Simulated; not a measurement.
## Relaxing ruthenium (omega (AlB2-type))

The calculation used DFT, RPBE, plane waves (420 eV) with PAW, scalar-relativistic. (PAW data from PBE, frozen cores regenerated.)

k-point mesh 9×9×12, Fermi-Dirac smearing 0.1 eV, no spin polarisation. Cell and atoms relax.

Starting structure:

```yaml
crystal:
  lattice:
    - [4.2469224303, 0.0, 0.0]
    - [-2.1234612151, 3.6779427125, 0.0]
    - [0.0, 0.0, 2.6033634498]
  atoms:
    - { symbol: Ru, position: [0.0, 0.0, 0.0] }
    - { symbol: Ru, position: [0.3333333333, 0.6666666667, 0.5] }
    - { symbol: Ru, position: [0.6666666667, 0.3333333333, 0.5] }
hamiltonian:
  xc: rpbe
  pseudopotentials:
    kind: paw
    paw:
      Ru: "pseudopotentials/Ru.paw"
basis:
  ecutwfc: 420
  fft_grid_basis: typed
kpoints:
  mp_grid: { grid: [9, 9, 12], shift: [0, 0, 0] }
magnetization:
  spin_polarized: false
scf:
  occupations: { method: fermi_dirac, width: 0.1 }
relax:
  max_steps: 60
  f_tol: 0.01
  cell: {}
```

Q: What cell does the relaxation end in?

A: P6/mmm with a = 4.290 Å, c = 2.698 Å (c/a = 0.629); 14.33 Å³ per atom against 13.55 at the start (5.7 %).

Q: How much energy does the relaxation gain?

A: 46.3 meV per atom.

Path of the relaxation (the plane waves are chosen anew near the end, which can shift the energy a little):

```
step  E − E(final) (meV/atom)  V (Å³/atom)  P (GPa)  max force (eV/Å)
   0                    46.29       13.555    17.20             0.000
   1                    13.97       14.820    -8.48             0.000
   2                     0.66       14.394    -1.17             0.000
   3                     0.39       14.329     0.07             0.000
   4                     0.39       14.333     0.00             0.000
   5                     0.00       14.333    -0.03             0.000
```

The RPBE relaxation behind this (3 atoms in its input) took 16 s of wall time on 2 threads (processor not recorded). The program was a development build.
